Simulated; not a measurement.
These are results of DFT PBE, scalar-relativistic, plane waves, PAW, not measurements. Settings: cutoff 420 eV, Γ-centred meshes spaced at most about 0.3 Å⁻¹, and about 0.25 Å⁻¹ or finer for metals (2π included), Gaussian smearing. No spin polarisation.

Each guess is relaxed in cell and atoms at zero pressure, on a coarse mesh first where it starts far from rest and then on a converged one. The steps can't lower the symmetry of the start, but it can rise. Energies are static (0 K, no zero-point motion).

Two unrelaxed guesses for Sn₂Te₃Se:

A.

Space group P6/mmm (No. 191). a = 5.188 Å, b = 5.188 Å, c = 8.128 Å, α = 90.00°, β = 90.00°, γ = 120.00°
```csv
atom,site,symmetry,x,y,z
Sn,2d,-6m2,0.3333,0.6667,0.5000
Te,2c,-6m2,0.3333,0.6667,0.0000
Te,1b,6/mmm,0.0000,0.0000,0.5000
Se,1a,6/mmm,0.0000,0.0000,0.0000
```

B.

Space group P-3m1 (No. 164). a = 4.529 Å, b = 4.529 Å, c = 11.003 Å, α = 90.00°, β = 90.00°, γ = 120.00°
```
atom  site  symmetry       x       y       z
  Sn    2d       3m. 0.3333  0.6667  0.6717
  Te    1b      -3m. 0.0000  0.0000  0.5000
  Te    2d       3m. 0.3333  0.6667  0.1569
  Se    1a      -3m. 0.0000  0.0000  0.0000
```

Question: Where do they end, and which end is lower?

Answer: B ends lower, by 177 meV/atom. A: P6/mmm at 31.6 Å³/atom → P6/mmm at 29.3 Å³/atom; B: P-3m1 at 32.6 Å³/atom → P-3m1 at 30.3 Å³/atom. Counting Se or Te atoms around Sn (for each partner element, those within 1.25 times its shortest distance or 1.15 times the sum of covalent radii, where it is the nearest in units of that sum or under 1.3), the end of A has Sn 5 and the end of B has Sn 6. End of A. Conventional cell: a = 5.665 Å, c = 6.331 Å. Sn is surrounded by 5 Te at 3.17–3.27 Å and 3 Sn at 3.27 Å; Te on a site of symmetry -6m2 is surrounded by 2 Sn at 3.17 Å, 3 Te at 3.27 Å and 3 Se at 3.27 Å; around Se lie 8 Te at 3.17–3.27 Å; 1 more site not described. End of B. Conventional cell: a = 4.426 Å, c = 10.702 Å. Around Sn lie 6 Te at 3.05–3.19 Å; around Te on a site of symmetry -3m lie 6 Sn at 3.19 Å; Se is surrounded by 6 Te at 3.11 Å; 1 more site not described.

Ends held by symmetry can be saddle points. Spin–orbit coupling, which can matter for Te, is left out.
